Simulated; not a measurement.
A crystal relaxed with r2SCAN in a plane-wave code has space group Pmmn:1 (No. 59) and a = 3.309 Å, b = 4.801 Å, c = 7.230 Å.

```tsv
atom	site	x	y	z
Sr	2a	0.0000	0.0000	0.8759
Xx	2b	0.0000	0.5000	0.8102
Hf	2a	0.0000	0.0000	0.3844
Xx	2b	0.0000	0.5000	0.4029
```

With r2SCAN the valence top lies at Γ and the conduction bottom at Γ–X (0.85 of the way from Γ), 1.03 eV higher; the smallest vertical gap, at Γ, is 1.17 eV. HSE06 gives an indirect gap of 1.61 eV, from Γ to Γ–X (0.85 of the way from Γ); the least direct gap is 1.76 eV at Γ. Meshes: r2SCAN 8×6×4, HSE06 4×4×2. r2SCAN's ε∞ is 9.1, 8.4 and 6.8 along x, y and z.

Task: Which element is Xx?
A. Bi
B. N
C. As
D. P

Result: B. Xx is N: an ordered 8-atom cell of SrHfN2 on the rocksalt lattice (Pmmn). Sr is surrounded by 6 N at 2.45–2.81 Å; N is surrounded by 2 Hf at 2.17 Å and 4 Sr at 2.45–2.81 Å; Hf is surrounded by 6 N at 2.17–2.40 Å; N is surrounded by 4 Hf at 2.26–2.40 Å and 2 Sr at 2.61 Å.

(Calculated; spin-unpolarised; the phase may be known or hypothetical.)

Spin-orbit coupling is left out, which matters wherever the heavy atoms make up the band edges.

Where an edge lies off the special points, it is a point of the mesh or the k point where a search put PBE's edge or least direct gap, reused for the other functionals, whose own edges may lie a little apart.

The meshes of the hybrids are coarse, so their gaps aren't converged to the digits shown.

Cost: 7 timed runs behind this (inputs of 8 atoms) needed 18 s to 6.1 min of wall time each (median 74 s), on 2 threads of AMD EPYC 7R13 (Zen 3), plus one NVIDIA H100 GPU for 2 of the runs. For example: PBE band structure, 18 s on 2 threads; r2SCAN single point, 25 s on 2 threads; PBE relaxation, 86 s on 2 threads; r2SCAN relaxation, 2.1 min on 2 threads. This isn't a like-for-like benchmark. The hosts were shared with other jobs. The program was a development build.
